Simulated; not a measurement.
The elements of this relaxed trial crystal are hidden behind letters.

```
lattice vectors (Å)
  -2.0302    2.0302    4.3480
   2.0302   -2.0302    4.3480
   2.0302    2.0302   -4.3480
fractional positions
X 0.5820 0.5820 0.4561
X 0.4180 0.8741 0.0000
X 0.1259 0.1259 0.5439
X 0.8741 0.4180 0.0000
Z 0.0000 0.0000 0.0000
```

Method: DFT PBE, scalar-relativistic, plane waves, PAW. The final run on the 5-atom cell used 420 eV, a Γ-centred 10×10×10 mesh, 0.10 eV smearing and no spin polarisation.

| Quantity | Value |
| --- | --- |
| Space group | I-42m (No. 121) |
| Conventional cell | a = 4.060 Å, c = 8.696 Å |
| Volume per atom | 14.34 Å³ |
| Density | 6.43 g/cm³ |
| Energy over the elements | −0.38 eV/atom |
| Gap on the 10×10×10 mesh of the 5-atom cell | 0 eV (a metal) |

Energies are uncorrected and count from the elements' standard states at the same level.

Question: X is a d-block element of period 4 and Z is a p-block element of period 2. Which elements are they?

Answer: X = Zn, Z = O, so the formula is Zn4O. Density times volume gives a mean mass of 6.43 × 14.34/1.6605 = 55.5 u per atom, and this set has 55.5 u. Among the elements that the hints allow, noble gases aside, only these give it. Around Zn lie 1 O at 2.01 Å, 5 Zn at 2.62–2.72 Å and 2 Zn at 2.88 Å; O is surrounded by 4 Zn at 2.01 Å.

Symmetry constrained the relaxation, so the result can be a saddle point. Another cell of the same search, in P3m1, lies 45 meV/atom lower, so this cell isn't the stable form at this level.

Wall-clock times with 5 atoms in the input, where recorded: PBE single point (2 runs), 17 to 20 s each; PBE cell relaxation (3 runs), 33 to 72 s each. They ran on one thread of Intel Xeon 6975P-C (Granite Rapids). Launch command: `dft run input.yaml --threads 1 --pin off --max-ram 2560MiB --backend cpu --events-out ev --progress --plain --runs-dir out`. The times give a sense of scale, and aren't a controlled comparison. The hosts were shared, so the times are rough. The program was a development build.
